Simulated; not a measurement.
SnO2 as a 1T monolayer, relaxed with r2SCAN. The sheet's in-plane cell has a = 3.189 Å, b = 3.189 Å (γ = 120.0°), and its outermost atoms lie 1.98 Å apart along the normal. Sn has 6 O at 2.09 Å; O has 3 Sn at 2.09 Å.

```xyz
3
Lattice="3.1889 0.0000 0.0000 -1.5945 2.7617 0.0000 0.0000 0.0000 28.5337" Properties=species:S:1:pos:R:3 pbc="T T F"
Sn    0.0000    0.0000    9.0000
O     0.0000    1.8411    9.9912
O     1.5945    0.9206    8.0088
```
The sheet repeats along a and b alone.

4 runs of a plane-wave code on this cell differ in the functional (and in the settings that go with it). Levels are in eV from each run's valence top; v1 is the last filled band, c1 the first empty one.

Run A, mean stress 0.0 N/m (compression positive):
```
point     v2     v1    c1     c2
    Γ  -0.71  -0.64  3.44   6.70
    M  -0.33  -0.14  6.50   8.48
    K  -0.14  -0.14  7.45  10.95
```

Run B, mean stress -1.4 N/m (compression positive):
```
point     v2     v1    c1    c2
    Γ  -0.74  -0.67  2.75  5.80
    M  -0.37  -0.13  5.58  7.49
    K  -0.15  -0.15  6.49  9.81
```

Run C, mean stress -0.9 N/m (compression positive):
```
point     v2     v1    c1     c2
    Γ  -0.61  -0.61  5.21   8.41
    M  -0.21  -0.17  8.47  10.27
    K  -0.14  -0.14  9.54  12.87
```

Run D, mean stress +3.6 N/m (compression positive):
```
point     v2     v1    c1     c2
    Γ  -0.73  -0.64  2.87   5.97
    M  -0.35  -0.13  5.79   7.68
    K  -0.14  -0.14  6.69  10.05
```

Task: Match the runs to LDA, PBE, r2SCAN, PBE0.

Result: A is r2SCAN, B is LDA, C is PBE0, D is PBE. In order of the gap: LDA 2.75, PBE 2.87, r2SCAN 3.44, PBE0 5.21 eV. The stress vanishes for r2SCAN, which relaxed the cell.

Simulation only: spin-unpolarised, and no claim that this is the phase found in nature.

No spin-orbit coupling is included; it can move band edges with weight on the heavy atoms by tenths of an eV.

The program warns that its thresholds are loose for a hybrid's stress.

The meshes of the hybrids are coarse, so their gaps aren't converged to the digits shown.

Wall time of the runs with 3 atoms in the input, where recorded: LDA single point, 3.5 s; PBE band structure, 5.7 s; r2SCAN single point, 8.8 s. They ran on 2 threads (processor not recorded). Launch command: `dft run input.yaml --threads 2 --pin off --max-ram 29491MiB --backend cpu --events-out ev --progress --plain --runs-dir out`. This isn't a like-for-like benchmark. The program was a development build.
